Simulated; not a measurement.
## Al started in the widest void in diamond, 65 atoms, charge +1

All numbers come from an electronic-structure code (PAW, plane waves, no spin–orbit coupling) at the single k point (¼, ¼, ¼) without its symmetry partners. The atoms were relaxed with PBEsol in a fixed cell; other functionals are single points on those atoms unless said otherwise. The valence top and gap of the host come from its small cell on a dense mesh, with the band extrema sought between the mesh points, lined up by the mean potential, PBEsol gap 4.03 eV. The charge correction uses an assumed dielectric constant of 5.7.

Cell: a = 7.108 Å, b = 7.108 Å, c = 7.108 Å, α = 90.00°, β = 90.00°, γ = 90.00°.

Nearest atoms after relaxation, from the placed atom (for vacancies from the middle of the vacant sites): C at 1.68 Å, C at 1.74 Å, C at 1.74 Å, C at 1.82 Å, C at 1.84 Å, C at 1.91 Å, C at 1.91 Å, C at 1.95 Å.

Chemical potentials μ are those of reference phases of the elements at zero temperature by the same functional (the usual solids, diamond for C, grey Sn, and the molecules H2, N2, O2, F2, Cl2, Br2 and S8).

```tsv
functional	E(defect) − E(host) − Σ nμ + q·E_VBM (eV)	monopole (eV)	alignment (eV)	formation energy at E_F = VBM (eV)	moment (μB)	wall time, shared host
PBEsol	15.22	0.50	0.10	15.82	0 (no spin)	20 s on NVIDIA GB300 (relaxation)
```

**Question.** How does the monopole term follow by hand for this cubic cell?

**Answer.** q²·α·e²/(4πε₀)/(2εL) with the Madelung constant α = 2.837 and e²/4πε₀ = 14.40 eV·Å: 1 × 2.837 × 14.40 / (2 × 5.7 × 7.108) = 0.50 eV.

One k point and a cell of this size can leave errors of several tenths of an eV in such numbers.
